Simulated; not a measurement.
**MgBe3: from a trial structure to a relaxed crystal**

Method: DFT PBE, scalar-relativistic, plane waves, PAW.

The start puts MgBe3 on the AlF3 structure type (R-3c, No. 167), with Mg in place of Al, Be in place of F, at a guessed volume.

Input of the last, converged step (default PAW datasets):

```yaml
crystal:
  lattice:
    - [2.9998255559, 1.7319500922, 2.9945285542]
    - [-2.9998255559, 1.7319500922, 2.9945285542]
    - [0.0, -3.4639001845, 2.9945285542]
  atoms:
    - { symbol: Mg, position: [0.5, 0.5, 0.5] }
    - { symbol: Mg, position: [0.0, 0.0, 0.0] }
    - { symbol: Be, position: [0.957741922, 0.542258078, 0.75] }
    - { symbol: Be, position: [0.75, 0.957741922, 0.542258078] }
    - { symbol: Be, position: [0.542258078, 0.75, 0.957741922] }
    - { symbol: Be, position: [0.042258078, 0.457741922, 0.25] }
    - { symbol: Be, position: [0.25, 0.042258078, 0.457741922] }
    - { symbol: Be, position: [0.457741922, 0.25, 0.042258078] }
basis:
  ecutwfc: 420
kpoints:
  mp_grid: { grid: [12, 12, 12] }
hamiltonian:
  xc: pbe
scf:
  occupations: { method: gaussian, width: 0.1 }
output:
  forces: true
  stress: true
  eigenvalues: true
relax:
  adjacent_minimum: "off"
  f_tol: 0.01
  max_steps: 80
  cell: { stress_tol: 0.05 }
```

Launched as:

```bash
dft run input.yaml --threads 1 --pin off --max-ram 2560MiB --backend cpu --events-out ev --progress --plain --runs-dir out
```

It took 76 s on 1 thread of Arm Neoverse V1 (shared host), peak memory 0.58 GiB.

The program printed at the end:

```
SCF converged after 5 iterations
Free energy (F): -4400.774364 eV
Harris-Foulkes:  -4400.774364 eV  (|F-HF|=2.73e-12)
Internal energy: -4400.758689 eV  (E = F + TS)
E sigma→0 (E₀):  -4400.766527 eV
Entropy (-TS):   -0.015675 eV (-1.959 meV/atom)
Fermi energy:    6.767217 eV
--- Per-component energies (eV) ---
  E_band       = -653.061211
  E_kinetic    = 265.835631
  E_local      = -3422.917308  (includes V_loc(G=0)·N_el)
  E_nonlocal   = 217.801960
  E_hartree    = 1270.176926
  E_xc         = -172.271153
  E_vxc        = -194.026484  (∫ρ·V_xc dr)
  E_paw        = -939.891877  (= ΣΔE_a)
  E_vpaw       = -60.108775  (= ΣTr[D̂ρ^β])
  E_aug_tail   = -0.000011  (compensation charges beyond the density's cutoff)
  E_ewald      = -1619.492858
  E_smearing   = -0.015675  (= −TS)
  E_closure    =  0.000000  (closes the sum)
  Σ components = -4400.774364   (vs F -4400.774364, Δ=0.00e0)
--- Forces (eV/Å), atoms counted from 1 ---
  atom   1  Mg     0.00000000     0.00000000     0.00000000
  atom   2  Mg     0.00000000     0.00000000     0.00000000
  atom   3  Be    -0.00155660     0.00000000     0.00000000
  atom   4  Be     0.00077830    -0.00134806     0.00000000
  atom   5  Be     0.00077830     0.00134806     0.00000000
  atom   6  Be     0.00155660     0.00000000     0.00000000
  atom   7  Be    -0.00077830     0.00134806     0.00000000
  atom   8  Be    -0.00077830    -0.00134806     0.00000000
  max |Σ_I F_I| component: 9.32e-18 eV/Å
--- Stress (GPa, compression-positive) ---
        0.001778       0.000000       0.000000
        0.000000       0.001778       0.000000
        0.000000       0.000000       0.021530
  P = ⅓ Tr σ = 0.0084 GPa (0.084 kbar)
--- Relaxed structure (2 steps of the walk, 2 accepted, 1 SCFs on fresh bases) ---
  F+E_penalty+E_count = -4400.77436417 eV   max|allowed force component| = 1.557e-3 eV/Å   (the final SCF, on the basis selected at the relaxed cell)
  cell:  # Å, volume = 93.5959 Å³
    - [3.003708, 1.734192, 2.994683]
    - [-3.003708, 1.734192, 2.994683]
    - [0.000000, -3.468383, 2.994683]
  atoms:
    - { symbol: Mg, position: [0.500000, 0.500000, 0.5] }
    - { symbol: Mg, position: [0.000000, 0.000000, 0.000000] }
    - { symbol: Be, position: [0.957477, 0.542523, 0.750000] }
    - { symbol: Be, position: [0.75, 0.957477, 0.542523] }
    - { symbol: Be, position: [0.542523, 0.75, 0.957477] }
    - { symbol: Be, position: [0.042523, 0.457477, 0.25] }
    - { symbol: Be, position: [0.250000, 0.042523, 0.457477] }
    - { symbol: Be, position: [0.457477, 0.250000, 0.042523] }
```

Absolute energies hang on the potentials; compare differences alone.

The result has space group R-3c (No. 167). Mg is coordinated by 12 Be at 2.57–2.58 Å; around Be lie 2 Be at 2.16 Å, 2 Be at 2.35 Å and 4 Mg at 2.57–2.58 Å (next Be at 2.89 Å).

Against the elements it lies at 0.43 eV/atom. The zero of energy is the elements' standard structures at the same level; no fitted shifts are applied.

The k mesh leaves about 4 meV/atom of noise in metals.

A structure relaxed within its symmetry needn't be a true minimum.